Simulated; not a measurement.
Input

```yaml
crystal:
  lattice:
    - [-2.4185932053, 2.4185932053, 1.3205518901]
    - [2.4185932053, -2.4185932053, 1.3205518901]
    - [2.4185932053, 2.4185932053, -1.3205518901]
  atoms:
    - { symbol: Pd, position: [0.0, 0.0, 0.0] }
    - { symbol: Pd, position: [0.75, 0.25, 0.5] }
hamiltonian:
  xc: r2scan
  pseudopotentials:
    kind: paw
    paw:
      Pd: "pseudopotentials/Pd.paw"
basis:
  ecutwfc: 500
  fft_grid_basis: typed
kpoints:
  mp_grid: { grid: [13, 13, 9], shift: [0, 0, 0] }
magnetization:
  spin_polarized: false
scf:
  occupations: { method: fermi_dirac, width: 0.1 }
relax:
  max_steps: 60
  f_tol: 0.01
  cell: {}
output:
  write_density: true
  write_potential: true
  elf: true
  volumetric_format: npy
```

Terminal output

```
Warning: crystal.symmetry: narrowed to the stabiliser of the k-point mesh — unitary ops 16 → 4; excluded 12 operations that carry a point of the 13×13×9 mesh (shift [0, 0, 0]) off the mesh (the run samples exactly the mesh kpoints.mp_grid names, as under crystal.symmetry.detect: false, and its converged state has the mesh's symmetry, not the crystal's; ε∞, the Born charges and the force constants of a linear response (`dielectric:` by the response, `phonons.method: dfpt`) are averaged over those of the crystal's operations that the state keeps within a tolerance, where `mesh_tensors`, `unaveraged_element` or `gamma_mean_max_change_ev_ang2` stands beside them; a row that `dielectric.field_direction` solves alone is averaged likewise, with nothing beside; a Γ-centred mesh of equal divisions is mapped onto itself by every operation and keeps the whole group, as does a half-shifted one under kpoints.further_shifts: images)
Engine: dft, x86_64-unknown-linux-gnu
Pseudopotentials: kind: paw
Pseudopotential: Pd, paw, valence charge 18, recommended cutoff 500 eV (meta_gga) 
Functional definition: r2SCAN
  parameter k0 = 0.174
  parameter k1 = 0.065
  parameter a1 = 4.9479
  exchange = r2scan_x(k0 = k0, k1 = k1, a1 = a1)
  correlation = r2scan_c
Crystal: 2 atoms, lattice volume = 30.899 Å³
Basis set: ecut = 500 eV, 789 PW (Γ), exchange–correlation on 108×108×108 points (64 copies of the dense FFT grid, shifted against one another)
Bands: 22, of which v1, the nominal top of the filled ones, is band 18 counted from 1 (17 counted from 0)
Symmetry: 4 space group operations
k-points: 413 of 1521
Non-local potential: Pd, projectors of the file, l = 0: 2, l = 1: 2, l = 2: 2, l = 3: 1
PAW form: soft (Blöchl's): semilocal exchange-correlation on the pseudo side does not see the compensation charge
PAW frozen core: Pd, regenerated for the run's functional (the file was generated under x = pbe(κ = 0.804, μ = 0.2195149727645171), c = pbe(β = 0.06672455060314922))
PAW one-centre angular grid: Pd, 590 points (default); XC on 160 Gauss nodes
Initial density: superposition of atomic densities (neutral atoms: chi_scale 0, normalization atom), corrected by the library's trained network
Initial wavefunctions: pseudopotential atomic-orbital guess
Functional: x = r2scan, c = r2scan; τ floored in thin density (d = 2e-4 eV/Å³)
SCF iter   1: F=—  HF=-13970.763410 eV  |F-HF|=—  |Δ(HF+E_count)|=         —  Δρ=2.09e-2  dr2=9.61e-2  dr2_τ=2.90e-2  ethr=1.77e-3  ⟨swp⟩=5.1  Hψ=38114  notcnv=0
SCF iter   2: F=—  HF=-13970.773430 eV  |F-HF|=—  |Δ(HF+E_count)|=   1.00e-2  Δρ=9.54e-3  dr2=1.15e-2  dr2_τ=2.06e-3  ethr=2.67e-4  ⟨swp⟩=1.1  Hψ=12525  notcnv=0
SCF iter   3: F=—  HF=-13970.775506 eV  |F-HF|=—  |Δ(HF+E_count)|=   2.08e-3  Δρ=4.17e-3  dr2=4.67e-3  dr2_τ=2.02e-4  ethr=3.19e-5  ⟨swp⟩=1.0  Hψ=9086  notcnv=0
SCF iter   4: F=—  HF=-13970.775069 eV  |F-HF|=—  |Δ(HF+E_count)|=   4.37e-4  Δρ=9.45e-4  dr2=2.74e-4  dr2_τ=1.15e-5  ethr=1.30e-5  ⟨swp⟩=2.1  Hψ=13119  notcnv=0
SCF iter   5: F=—  HF=-13970.775215 eV  |F-HF|=—  |Δ(HF+E_count)|=   1.46e-4  Δρ=3.61e-4  dr2=2.29e-5  dr2_τ=2.01e-6  ethr=7.60e-7  ⟨swp⟩=2.0  Hψ=13241  notcnv=0
SCF iter   6: F=—  HF=-13970.775232 eV  |F-HF|=—  |Δ(HF+E_count)|=   1.67e-5  Δρ=1.14e-4  dr2=3.00e-6  dr2_τ=1.05e-7  ethr=6.35e-8  ⟨swp⟩=2.1  Hψ=12621  notcnv=0
SCF iter   7: F=—  HF=-13970.775233 eV  |F-HF|=—  |Δ(HF+E_count)|=   8.66e-7  Δρ=2.14e-5  dr2=1.08e-7  dr2_τ=3.44e-9  ethr=8.33e-9  ⟨swp⟩=2.0  Hψ=13233  notcnv=0
...
SCF 22 converged in 6 iterations: F = -13971.397729 eV  dr2 = 1.38e-11
relax step  22: F+E_penalty+E_count = -13971.39772916 eV  Δ(F+E_penalty+E_count) = -8.160e-4 eV  max|allowed force component| = 1.730e-4 eV/Å  Δτ_max = 0.0000 Å  P = +0.008 GPa  Ω = 30.359 Å³  stress off target by 3.60e-2 GPa  SCF on the basis re-selected at this cell (its energy is not comparable with the rows above)  (6 SCF iters)
basis re-selected at this cell: Δ(F+E_penalty+E_count) = -8.160e-4 eV, ΔP = +0.006 GPa vs the last step (what re-selecting the basis moved, of the pressure what is left beyond the Pulay correction that the steps carried, after the strain that the cell walked since its last selection, with what the two solves' SCF thresholds leave and, on support functions, any second-order correction that the steps lacked; it is no measure of the basis error at this ecutwfc). This SCF's stress stands 3.60e-2 GPa from its target on what of the cell is left free (relax.cell.stress_tol is 5.00e-2 GPa) and its largest allowed force component is 1.73e-4 eV/Å (relax.f_tol is 1.00e-2 eV/Å): within both
SCF converged after 6 iterations
Free energy (F): -13971.397729 eV
Harris-Foulkes:  -13971.397729 eV  (|F-HF|=9.09e-12)
Internal energy: -13971.285419 eV  (E = F + TS)
E sigma→0 (E₀):  -13971.341574 eV
Entropy (-TS):   -0.112310 eV (-56.155 meV/atom)
Fermi energy:    18.875542 eV
--- Per-component energies (eV) ---
  E_band       = -331.911300
  E_kinetic    = 1030.654887
  E_local      = -3602.039743  (includes V_loc(G=0)·N_el)
  E_nonlocal   = 435.668520
  E_hartree    = 1464.975580
  E_xc         = -320.297158
  E_vxc        = -464.475673  (∫ρ·V_xc dr)
  E_paw        = -7544.393991  (= ΣΔE_a)
  E_vpaw       = -695.817233  (= ΣTr[D̂ρ^β])
  E_aug_tail   = 0.000226  (compensation charges beyond the density's cutoff)
  E_vtau       = 34.146560  (kinetic-family band-sum trace: ∫τ·v_τ [+ j·A + Jᵃ·Aᵃ] dr)
  E_ewald      = -5434.949567
  E_core_change = -0.904173  (= ΣΔE_core)
  E_smearing   = -0.112310  (= −TS)
  E_closure    = 0.000000  (closes the sum)
  Σ components = -13971.397729   (vs F -13971.397729, Δ=0.00e0)
--- Forces (eV/Å), atoms counted from 1 ---
  atom   1  Pd     0.00017299    -0.00017299     0.00000000
  atom   2  Pd    -0.00017299     0.00017299     0.00000000
  max |Σ_I F_I| component: 0.00e0 eV/Å
--- Stress (GPa, compression-positive) ---
        0.008770      -0.027212       0.001715
       -0.027212       0.008770       0.001715
        0.001715       0.001715       0.006004
  P = ⅓ Tr σ = 0.0078 GPa (0.078 kbar)
--- Band table (eV; the first three rows and the last of 413) ---
  k-point 0: bands = ["-67.4970", "-67.4492", "-32.5360", "-32.2483", "-32.1871", "-32.1845", "-32.1781", "-32.1436", "11.9582", "13.7076", "15.4041", "15.9118", "16.4702", "16.4960", "16.5442", "16.9290", "17.9428", "17.9912", "18.8233", "19.8670", "25.6987", "36.6811"]
  k-point 1: bands = ["-67.4911", "-67.4461", "-32.5202", "-32.2853", "-32.2254", "-32.1989", "-32.1894", "-32.1449", "12.3629", "14.0265", "15.3870", "15.7011", "16.5358", "16.6961", "16.7291", "16.7588", "17.5456", "17.9264", "17.9931", "21.5483", "25.7075", "35.9645"]
  k-point 2: bands = ["-67.4756", "-67.4389", "-32.4769", "-32.3783", "-32.3298", "-32.2316", "-32.2093", "-32.1560", "13.4004", "14.6500", "15.1752", "15.4131", "16.1774", "16.2577", "17.0043", "17.4171", "17.4239", "17.8764", "17.9846", "23.9767", "25.8409", "32.8721"]
  k-point 412: bands = ["-67.4364", "-67.4354", "-32.5819", "-32.5798", "-32.2652", "-32.2589", "-32.2499", "-32.2481", "13.6777", "13.6989", "14.5385", "14.5451", "17.5216", "17.5369", "18.7367", "18.8313", "18.9364", "19.0399", "20.5697", "21.1365", "28.0493", "28.3927"]
--- Relaxed structure (20 steps of the walk, 20 accepted, 2 SCFs on fresh bases) ---
  F+E_penalty+E_count = -13971.39772916 eV   max|allowed force component| = 1.730e-4 eV/Å   (the final SCF, on the basis selected at the relaxed cell)
  cell:  # Å, volume = 30.3594 Å³
    - [-3.317186048689462, 3.3136075577861175, 1.346811337783345]
    - [3.3136075577861175, -3.317186048689462, 1.346811337783345]
    - [1.701570995755738, 1.701570995755738, -1.3533653504268022]
  atoms:
    - { symbol: Pd, position: [-6.041590897984591e-5, 6.041590897984591e-5, -9.93033233839633e-25] }
    - { symbol: Pd, position: [0.75006041590898, 0.24993958409102024, 0.5000000000000003] }
```

Launched by

```sh
dft run input.yaml --threads 1 --pin off --max-ram 3584MiB --backend cpu --events-out ev --progress --plain --runs-dir out
```

On 1 thread of Intel(R) Xeon(R) Platinum 8259CL CPU @ 2.50GHz (Skylake/Cascade Lake) (shared host) this took about 970 s of wall time and 960 s of CPU time.
